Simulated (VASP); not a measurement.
# Ta2N3 (Ia-3) in VASP: settings compared, part 4 of 4

VASP 6.6.1.

**6. Relaxation of cell and atoms, LDA**

This run uses another cell than the first one, of 11.32 Å³/atom, 0.959 times its volume.

INCAR

```
SYSTEM = Ta2N3
  PREC = Accurate
  ENCUT = 600
  EDIFF = 1E-7
  ISMEAR = 0
  SIGMA = 0.03
  LREAL = Auto
  LASPH = .True.
  NELM = 80
  ALGO = Normal
  ISIF = 3
  LWAVE = .False.
  LCHARG = .False.
  IBRION = 2
  NSW = 90
  EDIFFG = -0.005
  KPAR = 8
```

KPOINTS

```
regular mesh
0
Gamma
  4 4 4
  0 0 0
```

POSCAR

```
Ta2N3                                   
1.0
   -4.8379361463      4.8379361463      4.8379361463
    4.8379361463     -4.8379361463      4.8379361463
    4.8379361463      4.8379361463     -4.8379361463
  Ta              N             
    16    24
Direct
     0.2500000000000000    0.2108954686807484    0.9608954686807484
     0.7500000000000000    0.2891045313192517    0.5391045313192517
     0.9608954686807483    0.2500000000000000    0.2108954686807484
     0.5391045313192516    0.7500000000000000    0.2891045313192517
     0.2108954686807484    0.9608954686807484    0.2500000000000000
     0.2891045313192517    0.5391045313192517    0.7500000000000000
     0.7500000000000000    0.7891045313192517    0.0391045313192517
     0.2500000000000000    0.7108954686807483    0.4608954686807483
     0.0391045313192517    0.7500000000000000    0.7891045313192517
     0.4608954686807483    0.2500000000000000    0.7108954686807484
     0.7891045313192516    0.0391045313192517    0.7500000000000000
     0.7108954686807483    0.4608954686807483    0.2500000000000000
     0.5000000000000000    0.5000000000000000    0.5000000000000000
     0.5000000000000000    0.0000000000000000    0.0000000000000000
     0.0000000000000000    0.5000000000000000    0.0000000000000000
     0.0000000000000000    0.0000000000000000    0.5000000000000000
     0.5343362021300885    0.7764278311578713    0.5512548572387324
     0.7251729739191390    0.9830813448913563    0.9487451427612676
     0.9656637978699115    0.5169186551086437    0.2420916290277828
     0.7748270260808608    0.7235721688421287    0.2579083709722171
     0.5512548572387324    0.5343362021300885    0.7764278311578713
     0.9487451427612676    0.7251729739191392    0.9830813448913563
     0.2420916290277828    0.9656637978699115    0.5169186551086437
     0.2579083709722171    0.7748270260808608    0.7235721688421287
     0.7764278311578713    0.5512548572387324    0.5343362021300885
     0.9830813448913563    0.9487451427612676    0.7251729739191390
     0.5169186551086437    0.2420916290277828    0.9656637978699115
     0.7235721688421287    0.2579083709722171    0.7748270260808608
     0.4656637978699115    0.2235721688421286    0.4487451427612678
     0.2748270260808608    0.0169186551086438    0.0512548572387323
     0.0343362021300886    0.4830813448913563    0.7579083709722171
     0.2251729739191391    0.2764278311578715    0.7420916290277829
     0.4487451427612678    0.4656637978699115    0.2235721688421286
     0.0512548572387323    0.2748270260808608    0.0169186551086438
     0.7579083709722171    0.0343362021300886    0.4830813448913564
     0.7420916290277829    0.2251729739191391    0.2764278311578715
     0.2235721688421286    0.4487451427612678    0.4656637978699115
     0.0169186551086438    0.0512548572387323    0.2748270260808608
     0.4830813448913564    0.7579083709722171    0.0343362021300886
     0.2764278311578715    0.7420916290277829    0.2251729739191391
```

Potentials or basis: VASP PAW LDA potentials, release 64 (Ta_pv, N).

Started as:

```console
$ cat potpaw_LDA.64/Ta_pv/POTCAR potpaw_LDA.64/N/POTCAR > POTCAR
$ mpirun -np 8 vasp_std > vasp.out
```

It took 5 min on 8 MPI ranks of Intel Xeon 6975P-C (Granite Rapids), shared host; peak memory 0.88 GiB.

The run converged. Its results:

- Free energy: -468.4429 eV
- Relaxed volume: 11.33 Å³/atom
- Relaxed cell: a = 8.380 Å, b = 8.380 Å, c = 8.380 Å, α = 109.47°, β = 109.47°, γ = 109.47°
- Space group after relaxing (to 0.05 Å): Ia-3 (No. 206)
- Energy gained by relaxing: 0.0 meV/atom
- Ionic steps: 2
- Pressure after relaxing: -0.1 GPa
- Band gap on the k mesh: none (metal or under the smearing width)

Forces on the atoms (eV/Å):
```
Ta  -0.001  0.000  0.000
Ta   0.001  0.000  0.000
Ta   0.000 -0.001  0.000
Ta   0.000  0.001  0.000
Ta   0.000  0.000 -0.001
Ta   0.000  0.000  0.001
Ta   0.001  0.000  0.000
Ta  -0.001  0.000  0.000
Ta   0.000  0.001  0.000
Ta   0.000 -0.001  0.000
Ta   0.000  0.000  0.001
Ta   0.000  0.000 -0.001
Ta   0.000  0.000  0.000
Ta   0.000  0.000  0.000
Ta   0.000  0.000  0.000
Ta   0.000  0.000  0.000
N    0.000  0.001  0.002
N    0.000 -0.001  0.002
N    0.000 -0.001 -0.002
N    0.000  0.001 -0.002
N    0.002  0.000  0.001
N    0.002  0.000 -0.001
N   -0.002  0.000 -0.001
N   -0.002  0.000  0.001
N    0.001  0.002  0.000
N   -0.001  0.002  0.000
N   -0.001 -0.002  0.000
N    0.001 -0.002  0.000
N    0.000 -0.001 -0.002
N    0.000  0.001 -0.002
N    0.000  0.001  0.002
N    0.000 -0.001  0.002
N   -0.002  0.000 -0.001
N   -0.002  0.000  0.001
N    0.002  0.000  0.001
N    0.002  0.000 -0.001
N   -0.001 -0.002  0.000
N    0.001 -0.002  0.000
N    0.001  0.002  0.000
N   -0.001  0.002  0.000
```

Final structure:
```cif
data_structure
_symmetry_space_group_name_H-M 'P 1'
_symmetry_Int_Tables_number 1
_cell_length_a 8.3804
_cell_length_b 8.3804
_cell_length_c 8.3804
_cell_angle_alpha 109.471
_cell_angle_beta 109.471
_cell_angle_gamma 109.471
_cell_volume 453.08
loop_
_atom_site_label
_atom_site_type_symbol
_atom_site_fract_x
_atom_site_fract_y
_atom_site_fract_z
_atom_site_occupancy
Ta1 Ta 0.25000 0.21088 0.96088 1
Ta2 Ta 0.75000 0.28912 0.53912 1
Ta3 Ta 0.96088 0.25000 0.21088 1
Ta4 Ta 0.53912 0.75000 0.28912 1
Ta5 Ta 0.21088 0.96088 0.25000 1
Ta6 Ta 0.28912 0.53912 0.75000 1
Ta7 Ta 0.75000 0.78912 0.03912 1
Ta8 Ta 0.25000 0.71088 0.46088 1
Ta9 Ta 0.03912 0.75000 0.78912 1
Ta10 Ta 0.46088 0.25000 0.71088 1
Ta11 Ta 0.78912 0.03912 0.75000 1
Ta12 Ta 0.71088 0.46088 0.25000 1
Ta13 Ta 0.50000 0.50000 0.50000 1
Ta14 Ta 0.50000 0.00000 0.00000 1
Ta15 Ta 0.00000 0.50000 0.00000 1
Ta16 Ta 0.00000 0.00000 0.50000 1
N1 N 0.53434 0.77641 0.55128 1
N2 N 0.72513 0.98306 0.94872 1
N3 N 0.96566 0.51694 0.24207 1
N4 N 0.77487 0.72359 0.25793 1
N5 N 0.55128 0.53434 0.77641 1
N6 N 0.94872 0.72513 0.98306 1
N7 N 0.24207 0.96566 0.51694 1
N8 N 0.25793 0.77487 0.72359 1
N9 N 0.77641 0.55128 0.53434 1
N10 N 0.98306 0.94872 0.72513 1
N11 N 0.51694 0.24207 0.96566 1
N12 N 0.72359 0.25793 0.77487 1
N13 N 0.46566 0.22359 0.44872 1
N14 N 0.27487 0.01694 0.05128 1
N15 N 0.03434 0.48306 0.75793 1
N16 N 0.22513 0.27641 0.74207 1
N17 N 0.44872 0.46566 0.22359 1
N18 N 0.05128 0.27487 0.01694 1
N19 N 0.75793 0.03434 0.48306 1
N20 N 0.74207 0.22513 0.27641 1
N21 N 0.22359 0.44872 0.46566 1
N22 N 0.01694 0.05128 0.27487 1
N23 N 0.48306 0.75793 0.03434 1
N24 N 0.27641 0.74207 0.22513 1
```

Levels at points of the mesh, in eV from the Fermi level:
```
           k point  band 146  band 147  band 148  band 149  band 150  band 151
(0.00, 0.00, 0.00)     -0.48     -0.48     -0.48     -0.08     -0.08      0.17
(0.50, 0.00, 0.00)     -0.41     -0.11     -0.11      0.19      0.19      0.40
(0.50, 0.50, 0.50)     -0.14     -0.14     -0.14     -0.08      0.02      0.02
```

The run has no spin-orbit coupling, so splittings on Ta are missing.

**7. Overview**

| level | potentials or basis | gap on the mesh (eV) | pressure (GPa) | relaxed volume (Å³/atom) |
| --- | --- | --- | --- | --- |
| PBE | VASP PAW PBE potentials, release 64 (Ta_pv, N) | none | 0.0 | 11.81 |
| PBE+D3(BJ) | VASP PAW PBE potentials, release 64 (Ta_pv, N) | none | 0.0 | 11.60 |
| LDA | VASP PAW LDA potentials, release 64 (Ta_pv, N) | none | -0.1 | 11.33 |

Alike in all rows: task relaxation of cell and atoms; no spin polarisation; cell relaxed; k mesh 4 × 4 × 4; cutoff (eV) 600; smearing gaussian 0.03 eV.

Caveats: pairwise dispersion overbinds metals, which lowers pressure and volume (some runs).

Absolute energies hang on the potentials; compare differences alone.
